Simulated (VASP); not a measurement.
Here is a VASP 6.6.1 calculation.

Contents of INCAR:

```
  ALGO = Normal
  DIPOL = 0.5 0.5 0.500
  EDIFF = 1E-7
  ENCUT = 520
  IDIPOL = 3
  ISIF = 2
  ISMEAR = 0
  KPAR = 4
  LASPH = True
  LCHARG = True
  LDIPOL = True
  LREAL = False
  LVACPOTAV = True
  LVHAR = True
  LWAVE = False
  NELM = 80
  PREC = Accurate
  SIGMA = 0.05
```

Contents of KPOINTS:

```
k-points
0
Gamma
  9 9 1
```

Contents of POSCAR:

```
Sr3Ti2O7                                
1.0
    3.8601100000      0.0000000000      0.0000000000
    0.0000000000      3.8601100000      0.0000000000
    0.0000000000      0.0000000000     28.4476830600
  Sr              O               Ti            
     3     7     2
Direct
     0.0000000000000000    0.0000000000000000    0.3709663735789959
     0.0000000000000000    0.0000000000000000    0.5000000000000000
     0.0000000000000000    0.0000000000000000    0.6290336264210042
     0.5000000000000000    0.5000000000000000    0.3636175488053595
     0.0000000000000000    0.5000000000000000    0.4318413046504443
     0.5000000000000000    0.0000000000000000    0.4318413046504443
     0.5000000000000000    0.5000000000000000    0.5000000000000000
     0.0000000000000000    0.5000000000000000    0.5681586953495555
     0.5000000000000000    0.0000000000000000    0.5681586953495555
     0.5000000000000000    0.5000000000000000    0.6363824511946405
     0.5000000000000000    0.5000000000000000    0.4305067463338051
     0.5000000000000000    0.5000000000000000    0.5694932536661949
```

Potentials or basis: VASP PAW LDA potentials, release 64 (Sr_sv, O, Ti_sv).

Launch:

```sh
$ cat potpaw_LDA.64/Sr_sv/POTCAR potpaw_LDA.64/O/POTCAR potpaw_LDA.64/Ti_sv/POTCAR > POTCAR
$ mpirun -np 4 vasp_std > vasp.out
```

(1) Estimate the ionisation potential of the upper face.

(2) Estimate the band gap on the k mesh.

(3) What does it give for the largest force?

Results:

(1) 4.38 eV.

(2) 1.92 eV, indirect (least direct gap 2.10 eV).

(3) 0.014 eV/Å.

The VASP run behind this needed 3 min of wall time on 4 MPI ranks of Intel Xeon 6975P-C (Granite Rapids). The host was shared with other jobs.
